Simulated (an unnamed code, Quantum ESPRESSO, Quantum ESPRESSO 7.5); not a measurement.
# Ballistic transmission: C chain with a N atom on top of one atom

How well does the junction conduct in the ballistic limit? It is: C chain with a N atom on top of one atom.

Method: plane-wave DFT, PBE, GBRV ultrasoft pseudopotentials (cross-check by the unnamed code with PAW datasets), in Quantum ESPRESSO 7.5.

## Step 1: The starting structure

The cell holds 14 atoms: 13 C and 1 N. Cell: a = 7.500 Å, b = 7.500 Å, c = 16.640 Å, α = 90.0°, β = 90.0°, γ = 90.0°. Regions: left lead, 6 atoms (6 C); channel, 2 atoms (1 C and 1 N); right lead, 6 atoms (6 C). Vacuum lies along a and b. The structure is stacked along c, and the current runs across the ab planes.

As a file:

```cif
data_structure
_symmetry_space_group_name_H-M 'P 1'
_symmetry_Int_Tables_number 1
_cell_length_a 7.5000
_cell_length_b 7.5000
_cell_length_c 16.6400
_cell_angle_alpha 90.000
_cell_angle_beta 90.000
_cell_angle_gamma 90.000
_cell_volume 936.00
loop_
_atom_site_label
_atom_site_type_symbol
_atom_site_fract_x
_atom_site_fract_y
_atom_site_fract_z
_atom_site_occupancy
C1 C 0.50000 0.50000 0.00000 1
C2 C 0.50000 0.50000 0.07692 1
C3 C 0.50000 0.50000 0.15385 1
C4 C 0.50000 0.50000 0.23077 1
C5 C 0.50000 0.50000 0.30769 1
C6 C 0.50000 0.50000 0.38462 1
C7 C 0.50000 0.50000 0.46154 1
N8 N 0.65412 0.50000 0.46154 1
C9 C 0.50000 0.50000 0.53846 1
C10 C 0.50000 0.50000 0.61538 1
C11 C 0.50000 0.50000 0.69231 1
C12 C 0.50000 0.50000 0.76923 1
C13 C 0.50000 0.50000 0.84615 1
C14 C 0.50000 0.50000 0.92308 1
```

This run has no spin polarisation although its electron count is odd. A spin-polarised state was not tried and may lie lower.

## Step 2: Self-consistent run

One periodic cell holds a stretch of lead, the junction and more lead; the atoms stay as built.

File scf.in:

```
&control
  prefix = 'scf'
  outdir = './out'
  pseudo_dir = './pseudo'
  calculation = 'scf'
  tprnfor = .true.
/
&system
  ibrav = 0
  nat = 14
  ntyp = 2
  ecutwfc = 34
  ecutrho = 170
  occupations = 'smearing'
  smearing = 'mv'
  degauss = 0.01
/
&electrons
  conv_thr = 1e-07
  mixing_beta = 0.25
  electron_maxstep = 120
  mixing_mode = 'local-TF'
/
ATOMIC_SPECIES
  C   12.0110  c_pbe_v1.2.uspp.F.UPF
  N   14.0070  n_pbe_v1.2.uspp.F.UPF
CELL_PARAMETERS angstrom
  7.50000000000000 0.00000000000000 0.00000000000000
  0.00000000000000 7.50000000000000 0.00000000000000
  0.00000000000000 0.00000000000000 16.64000000000000
ATOMIC_POSITIONS crystal
  C   0.500000000000 0.500000000000 0.000000000000
  C   0.500000000000 0.500000000000 0.076923076923
  C   0.500000000000 0.500000000000 0.153846153846
  C   0.500000000000 0.500000000000 0.230769230769
  C   0.500000000000 0.500000000000 0.307692307692
  C   0.500000000000 0.500000000000 0.384615384615
  C   0.500000000000 0.500000000000 0.461538461538
  N   0.654120000000 0.500000000000 0.461538461538
  C   0.500000000000 0.500000000000 0.538461538462
  C   0.500000000000 0.500000000000 0.615384615385
  C   0.500000000000 0.500000000000 0.692307692308
  C   0.500000000000 0.500000000000 0.769230769231
  C   0.500000000000 0.500000000000 0.846153846154
  C   0.500000000000 0.500000000000 0.923076923077
K_POINTS automatic
  1 1 3 0 0 0
```

Run with:

```sh
OMP_NUM_THREADS=1 mpirun -n 2 pw.x -nk 1 -in scf.in > scf.out
```

Output:

```text
Program PWSCF v.7.5 starts
[citation notice left out]

     Parallel version (MPI & OpenMP), running on       2 processor cores
     Number of MPI processes:                 2
     Threads/MPI process:                     1

     MPI processes distributed on     1 nodes
[...]
Current dimensions of program PWSCF are:
     Max number of different atomic species (ntypx) = 10
     Max number of k-points (npk) =  40000
     Max angular momentum in pseudopotentials (lmaxx) =  4
     Message from routine setup:
     using ibrav=0 with symmetry is DISCOURAGED, use correct ibrav instead

     R & G space division:  proc/nbgrp/npool/nimage =       2
     Subspace diagonalization in iterative solution of the eigenvalue problem:
     a serial algorithm will be used

     Parallelization info
     --------------------
     sticks:   dense  smooth     PW     G-vecs:    dense   smooth      PW
     Min        1354    1088    276               118238    84548   10918
     Max        1355    1089    277               118249    84553   10925
     Sum        2709    2177    553               236487   169101   21843

     Using Slab Decomposition

     bravais-lattice index     =            0
     lattice parameter (alat)  =      14.1729  a.u.
     unit-cell volume          =    6316.4411 (a.u.)^3
     number of atoms/cell      =           14
     number of atomic types    =            2
     number of electrons       =        57.00
     number of Kohn-Sham states=           35
     kinetic-energy cutoff     =      34.0000  Ry
     charge density cutoff     =     170.0000  Ry
     scf convergence threshold =      1.0E-07
     mixing beta               =       0.2500
     number of iterations used =            8  local-TF  mixing
     Exchange-correlation= SLA  PW   PBE  PBE
                           (   1   4   3   4   0   0   0)

     celldm(1)=  14.172946  celldm(2)=   0.000000  celldm(3)=   0.000000
     celldm(4)=   0.000000  celldm(5)=   0.000000  celldm(6)=   0.000000

     crystal axes: (cart. coord. in units of alat)
               a(1) = (   1.000000   0.000000   0.000000 )
               a(2) = (   0.000000   1.000000   0.000000 )
               a(3) = (   0.000000   0.000000   2.218667 )

     reciprocal axes: (cart. coord. in units 2 pi/alat)
               b(1) = (  1.000000  0.000000  0.000000 )
               b(2) = (  0.000000  1.000000  0.000000 )
               b(3) = (  0.000000  0.000000  0.450721 )

     PseudoPot. # 1 for C  read from file:
     ./pseudo/c_pbe_v1.2.uspp.F.UPF
     Pseudo is Ultrasoft + core correction, Zval =  4.0
     Generated by new atomic code, or converted to UPF format
     Using radial grid of  721 points,  4 beta functions with:
                l(1) =   0
                l(2) =   0
                l(3) =   1
                l(4) =   1
     Q(r) pseudized with  8 coefficients,  rinner =    1.100   1.100   1.100

     PseudoPot. # 2 for N  read from file:
     ./pseudo/n_pbe_v1.2.uspp.F.UPF
     Pseudo is Ultrasoft + core correction, Zval =  5.0
     Generated by new atomic code, or converted to UPF format
     Using radial grid of  729 points,  4 beta functions with:
                l(1) =   0
                l(2) =   0
                l(3) =   1
                l(4) =   1
     Q(r) pseudized with  8 coefficients,  rinner =    0.900   0.900   0.900

     atomic species   valence    mass     pseudopotential
     C                 4.00    12.01100     C ( 1.00)
     N                 5.00    14.00700     N ( 1.00)

      2 Sym. Ops. (no inversion) found

   Cartesian axes

     site n.     atom                  positions (alat units)
         1        C      tau(   1) = (   0.5000000   0.5000000   0.0000000  )
         2        C      tau(   2) = (   0.5000000   0.5000000   0.1706667  )
         3        C      tau(   3) = (   0.5000000   0.5000000   0.3413333  )
         4        C      tau(   4) = (   0.5000000   0.5000000   0.5120000  )
         5        C      tau(   5) = (   0.5000000   0.5000000   0.6826667  )
         6        C      tau(   6) = (   0.5000000   0.5000000   0.8533333  )
         7        C      tau(   7) = (   0.5000000   0.5000000   1.0240000  )
         8        N      tau(   8) = (   0.6541200   0.5000000   1.0240000  )
         9        C      tau(   9) = (   0.5000000   0.5000000   1.1946667  )
        10        C      tau(  10) = (   0.5000000   0.5000000   1.3653333  )
        11        C      tau(  11) = (   0.5000000   0.5000000   1.5360000  )
        12        C      tau(  12) = (   0.5000000   0.5000000   1.7066667  )
        13        C      tau(  13) = (   0.5000000   0.5000000   1.8773333  )
        14        C      tau(  14) = (   0.5000000   0.5000000   2.0480000  )

     number of k points=     2  Marzari-Vanderbilt smearing, width (Ry)=  0.0100
                       cart. coord. in units 2pi/alat
        k(    1) = (   0.0000000   0.0000000   0.0000000), wk =   0.6666667
        k(    2) = (   0.0000000   0.0000000   0.1502404), wk =   1.3333333

     Dense  grid:   236487 G-vectors     FFT dimensions: (  60,  60, 135)

     Smooth grid:   169101 G-vectors     FFT dimensions: (  54,  54, 120)

     Estimated max dynamical RAM per process >     250.18 MB

     Estimated total dynamical RAM >     500.35 MB

     Initial potential from superposition of free atoms

     starting charge      56.9995, renormalised to      57.0000

     negative rho (up, down):  5.467E-05 0.000E+00
     Starting wfcs are   56 randomized atomic wfcs

     total cpu time spent up to now is        1.2 secs

     per-process dynamical memory:   103.8 Mb

     Self-consistent Calculation

     iteration #  1     ecut=    34.00 Ry     beta= 0.25
     Davidson diagonalization with overlap
     ethr =  1.00E-02,  avg # of iterations =  2.0

     negative rho (up, down):  3.469E-08 0.000E+00

     total cpu time spent up to now is        3.6 secs

     total energy              =    -168.72699607 Ry
     estimated scf accuracy    <       1.84390606 Ry

     iteration #  2     ecut=    34.00 Ry     beta= 0.25
[...]
total energy              =    -167.87355246 Ry
     estimated scf accuracy    <       1.36478839 Ry

     iteration #  3     ecut=    34.00 Ry     beta= 0.25
[...]
total energy              =    -168.14419239 Ry
     estimated scf accuracy    <       0.14231507 Ry

     iteration #  4     ecut=    34.00 Ry     beta= 0.25
[...]
total energy              =    -168.11924893 Ry
     estimated scf accuracy    <       0.09768044 Ry

     iteration #  5     ecut=    34.00 Ry     beta= 0.25
[...]
total energy              =    -168.12066420 Ry
     estimated scf accuracy    <       0.02400246 Ry

     iteration #  6     ecut=    34.00 Ry     beta= 0.25
[...]
total energy              =    -168.12076018 Ry
     estimated scf accuracy    <       0.01352842 Ry

     iteration #  7     ecut=    34.00 Ry     beta= 0.25
[...]
total energy              =    -168.12166246 Ry
     estimated scf accuracy    <       0.00394940 Ry

     iteration #  8     ecut=    34.00 Ry     beta= 0.25
[...]
c_bands:  2 eigenvalues not converged
[...]
negative rho (up, down):  2.006E-03 0.000E+00

[...]
total energy              =    -168.12314749 Ry
     estimated scf accuracy    <       0.00127625 Ry

     iteration #  9     ecut=    34.00 Ry     beta= 0.25
[...]
negative rho (up, down):  3.134E-03 0.000E+00

[...]
total energy              =    -168.12351792 Ry
     estimated scf accuracy    <       0.00035578 Ry

     iteration # 10     ecut=    34.00 Ry     beta= 0.25
[...]
negative rho (up, down):  1.851E-03 0.000E+00

[...]
total energy              =    -168.12355919 Ry
     estimated scf accuracy    <       0.00012461 Ry

     iteration # 11     ecut=    34.00 Ry     beta= 0.25
[...]
negative rho (up, down):  1.029E-03 0.000E+00

[...]
total energy              =    -168.12362141 Ry
     estimated scf accuracy    <       0.00001849 Ry

     iteration # 12     ecut=    34.00 Ry     beta= 0.25
[...]
negative rho (up, down):  9.664E-04 0.000E+00

[...]
total energy              =    -168.12364473 Ry
     estimated scf accuracy    <       0.00000353 Ry

     iteration # 13     ecut=    34.00 Ry     beta= 0.25
[...]
negative rho (up, down):  9.034E-04 0.000E+00

[...]
total energy              =    -168.12364222 Ry
     estimated scf accuracy    <       0.00000169 Ry

     iteration # 14     ecut=    34.00 Ry     beta= 0.25
[...]
negative rho (up, down):  1.011E-03 0.000E+00

[...]
total energy              =    -168.12364712 Ry
     estimated scf accuracy    <       0.00000104 Ry

     iteration # 15     ecut=    34.00 Ry     beta= 0.25
[...]
negative rho (up, down):  1.065E-03 0.000E+00

[...]
total energy              =    -168.12364692 Ry
     estimated scf accuracy    <       0.00000087 Ry

     iteration # 16     ecut=    34.00 Ry     beta= 0.25
[...]
negative rho (up, down):  1.054E-03 0.000E+00

[...]
total energy              =    -168.12364698 Ry
     estimated scf accuracy    <       0.00000030 Ry

     iteration # 17     ecut=    34.00 Ry     beta= 0.25
[...]
negative rho (up, down):  1.033E-03 0.000E+00

[...]
total energy              =    -168.12364703 Ry
     estimated scf accuracy    <       0.00000017 Ry

     iteration # 18     ecut=    34.00 Ry     beta= 0.25
[...]
negative rho (up, down):  1.012E-03 0.000E+00

[...]
total energy              =    -168.12364714 Ry
     estimated scf accuracy    <       0.00000017 Ry

     iteration # 19     ecut=    34.00 Ry     beta= 0.25
[...]
negative rho (up, down):  1.001E-03 0.000E+00

[...]
End of self-consistent calculation

          k = 0.0000 0.0000 0.0000 ( 21107 PWs)   bands (ev):

   -26.8323 -19.9042 -19.7243 -19.1666 -19.0888 -17.9657 -17.8318 -16.3252
   -16.2606 -14.8744 -14.6615 -13.8726 -13.2256 -12.7783 -11.6403  -8.8344
    -8.8091  -8.7336  -8.6866  -8.4931  -7.7065  -7.5973  -7.5100  -7.0865
    -5.6264  -5.4174  -5.3291  -4.6417  -3.0151  -2.7364  -2.4053  -1.2301
    -0.7020   0.3612   0.4039

          k = 0.0000 0.0000 0.1502 ( 21174 PWs)   bands (ev):

   -26.8323 -19.9255 -19.6356 -19.4110 -18.7776 -18.3597 -17.4042 -16.8299
   -15.7476 -15.2339 -14.4538 -13.8811 -13.2519 -12.7678 -11.6404  -8.9171
    -8.7876  -8.7817  -8.5124  -8.3376  -8.1371  -7.8227  -7.0534  -6.6755
    -6.3323  -5.8068  -4.6274  -4.2179  -3.6115  -3.0506  -1.8396  -1.5081
    -0.3397   0.2286   0.4137

     the Fermi energy is    -3.5468 ev

!    total energy              =    -168.12364715 Ry
     estimated scf accuracy    <       0.00000006 Ry
     smearing contrib. (-TS)   =      -0.00116595 Ry
     internal energy E=F+TS    =    -168.12248120 Ry

     The total energy is F=E-TS. E is the sum of the following terms:
     one-electron contribution =    -398.14450209 Ry
     hartree contribution      =     205.87940124 Ry
     xc contribution           =     -51.69192382 Ry
     ewald contribution        =      75.83454346 Ry

     convergence has been achieved in  19 iterations

     negative rho (up, down):  1.001E-03 0.000E+00

     Forces acting on atoms (cartesian axes, Ry/au):

     atom    1 type  1   force =     0.00000441    0.00000000    0.04909364
     atom    2 type  1   force =    -0.00031926    0.00000000   -0.05162511
     atom    3 type  1   force =     0.00017063    0.00000000    0.05674651
     atom    4 type  1   force =     0.00453902    0.00000000   -0.06670566
     atom    5 type  1   force =    -0.00453686    0.00000000    0.08574825
     atom    6 type  1   force =    -0.08767302    0.00000000   -0.31628493
     atom    7 type  1   force =    -0.45415874    0.00000000   -0.00008053
     atom    8 type  2   force =     0.62978076    0.00000000   -0.00000190
     atom    9 type  1   force =    -0.08766569    0.00000000    0.31640635
     atom   10 type  1   force =    -0.00453763    0.00000000   -0.08576923
     atom   11 type  1   force =     0.00454017    0.00000000    0.06658194
     atom   12 type  1   force =     0.00017050    0.00000000   -0.05652946
     atom   13 type  1   force =    -0.00031881    0.00000000    0.05143387
     atom   14 type  1   force =     0.00000452    0.00000000   -0.04901372

     Total force =     0.926617     Total SCF correction =     0.000433

[...]
=------------------------------------------------------------------------------=
   JOB DONE.
=------------------------------------------------------------------------------=
```

It took 41 s on 2 MPI ranks of Arm Neoverse V2, shared host; peak memory 0.49 GiB; 81 s of CPU time.

Read from the output:

```
free energy  : -2287.4387 eV
Fermi energy : -3.547 eV
```

The program's own clock; routines nest. Time by routine:

```csv
routine,wall time (s),calls
PWSCF,40.26,1
electrons,38.47,1
c_bands,20.48,19
cegterg,20.06,38
h_psi,15.67,169
fftw,14.37,7962
vloc_psi,12.82,169
mix_rho,7.61,19
sum_band,6.22,19
ffts,4.51,1809
newd,2.76,20
calbec,2.07,215
v_of_rho,1.5,20
h_psi:calbec,1.41,169
```

The run needed 19 iterations to bring the estimated error under 1e-07 Ry; the largest force on any atom, held or free, is 16.19 eV/Å.

[end of part 1 of 4]

[Logs are printed without paths, hosts, clocks, repeated set-up lines and the standing remarks that a program may print on its own settings, such as how far it seeks lower states.]

[Hosts, paths, dates, database ids (printed as entryN), source tags and the programs' standing remarks are cut or masked in the printed files.]

[Maps of the electrostatic potential energy from the unnamed code leave out the sawtooth potential of an applied field or a dipole correction, so their vacuum need not be flat; planar profiles and work functions include it.]
